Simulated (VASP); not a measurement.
The system is Sc2C.

```
Sc C
1.0
     0.00000    2.82095    2.82095
     2.82095    0.00000    2.82095
     2.82095    2.82095    0.00000
Sc C
2 1
Direct
  0.75000 0.75000 0.75000
  0.25000 0.25000 0.25000
  0.00000 0.00000 0.00000
```

The cell was built by a generator and needn't be a form met in nature.

```yaml
Program: VASP 6.6.1
Task: relaxation of cell and atoms
Functional: PBEsol
Dispersion: D4
Potentials_or_basis: VASP PAW PBE potentials, release 64 (Sc_sv, C)
Cutoff: 600 eV
k_mesh: 8 × 8 × 8
Occupations: fermi-dirac, width 0.05 eV
Spin: no spin polarisation
```

At the start: pressure -5.5 GPa; volume 14.97 Å³/atom.

Q: How do energy, volume and symmetry change on relaxing?

A: Over 3 steps the energy falls by 12.1 meV/atom and the volume is 14.29 Å³/atom (-4.5 %); space group Fm-3m (No. 225, to 0.05 Å).

The path:
| step | energy change (eV) | largest force (eV/Å) | pressure (GPa) | volume (Å³) |
| --- | --- | --- | --- | --- |
| 1 | 0.0000 | 0.0000 | -5.52 | 44.90 |
| 2 | -0.0206 | 0.0000 | 4.10 | 41.63 |
| 3 | -0.0362 | 0.0000 | -0.01 | 42.88 |

Final structure:
```
CELL_PARAMETERS angstrom
0.00000 2.77801 2.77801
2.77801 0.00000 2.77801
2.77801 2.77801 0.00000
ATOMIC_POSITIONS crystal
Sc 0.75000 0.75000 0.75000
Sc 0.25000 0.25000 0.25000
C 0.00000 0.00000 0.00000
```

Caveat: the PAW data sets were made with another functional, which shifts forces and pressure a little; pairwise dispersion overbinds metals, which lowers pressure and volume.

Time and hardware: the PBEsol+D4 cell relaxation behind this (3 atoms in its input) took 67 s of wall time on one MPI rank of Intel Xeon Platinum 8488C (Sapphire Rapids). Launch command: `mpirun -np 1 vasp_std > vasp.out`. The host was shared with other jobs.
